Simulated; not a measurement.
The calculation used DFT PBE, scalar-relativistic, plane waves, PAW. All cells share a 420 eV cutoff and Γ-centred k meshes spaced at most about 0.3 Å⁻¹ (about 0.25 or finer for metals, 2π included). Spin is collinear.

All energies are static (0 K, no zero-point motion).

Compare these two cells of KCoF₃, each relaxed at this level.

1. (parallel moments up to 2.5 μB)

Space group P3m1 (No. 156). a = 3.598 Å, b = 3.598 Å, c = 6.457 Å, α = 90.00°, β = 90.00°, γ = 120.00°
| atom | site | symmetry | x | y | z |
| --- | --- | --- | --- | --- | --- |
| K | 1a | 3m. | 0.0000 | 0.0000 | 0.2131 |
| Co | 1c | 3m. | 0.6667 | 0.3333 | 0.7363 |
| F | 1b | 3m. | 0.3333 | 0.6667 | 0.9341 |
| F | 1c | 3m. | 0.6667 | 0.3333 | 0.4280 |
| F | 1a | 3m. | 0.0000 | 0.0000 | 0.6885 |

2. (parallel moments up to 2.6 μB)

Space group Pm-3m (No. 221). a = 4.109 Å, b = 4.109 Å, c = 4.109 Å, α = 90.00°, β = 90.00°, γ = 90.00°
| atom | site | symmetry | x | y | z |
| --- | --- | --- | --- | --- | --- |
| K | 1a | m-3m | 0.0000 | 0.0000 | 0.0000 |
| Co | 1b | m-3m | 0.5000 | 0.5000 | 0.5000 |
| F | 3c | 4/mm.m | 0.0000 | 0.5000 | 0.5000 |

Question: Which form is favoured at zero pressure, and by what margin per atom?

Answer: Cell 2 is lower, by 177 meV/atom. Cell 1 has space group P3m1 (No. 156), 14.5 Å³/atom and a gap of 0.99 eV on its mesh; cell 2 has the cubic perovskite type, space group Pm-3m (No. 221), 13.9 Å³/atom and no gap. Counting F atoms around Co and K (those within 1.25 times the shortest such distance or 1.15 times the sum of covalent radii; a plus sign parts nearer from farther groups), cell 1 has K 3+3+1, Co 4+3 and cell 2 has K 12, Co 6. The denser one is the lower, and pressure would at first widen the difference. In cell 1, K has 3 F at 2.50 Å, 3 F at 2.75 Å and 1 F at 3.07 Å; Co has 4 F at 1.99–2.10 Å and 3 F at 2.44 Å; around F on its first site lie 3 Co at 2.44 Å, 3 F at 2.61 Å and 3 K at 2.75 Å; 2 more sites not described. In cell 2, around K lie 12 F at 2.91 Å and 8 Co at 3.56 Å; around Co lie 6 F at 2.05 Å and 8 K at 3.56 Å; F has 2 Co at 2.05 Å, 4 K at 2.91 Å and 8 F at 2.91 Å. Origin: cell 1, invented; cell 2, reached from a cell as deposited in COD, among other starts. The lowest form computed is the arrangement of cell 2 with opposed moments near 2.5 μB (P4/mmm), 10 meV/atom below it.

Kohn–Sham gaps at this level usually fall short of measured ones. In such compounds of Co a zero gap at this level may well be an artefact, since no Hubbard U is applied. Another magnetic order may lie lower. Cells relaxed within their symmetry can be saddle points. Some structure types and database cells were kept out of the candidates from the start, so a known form may be missing.
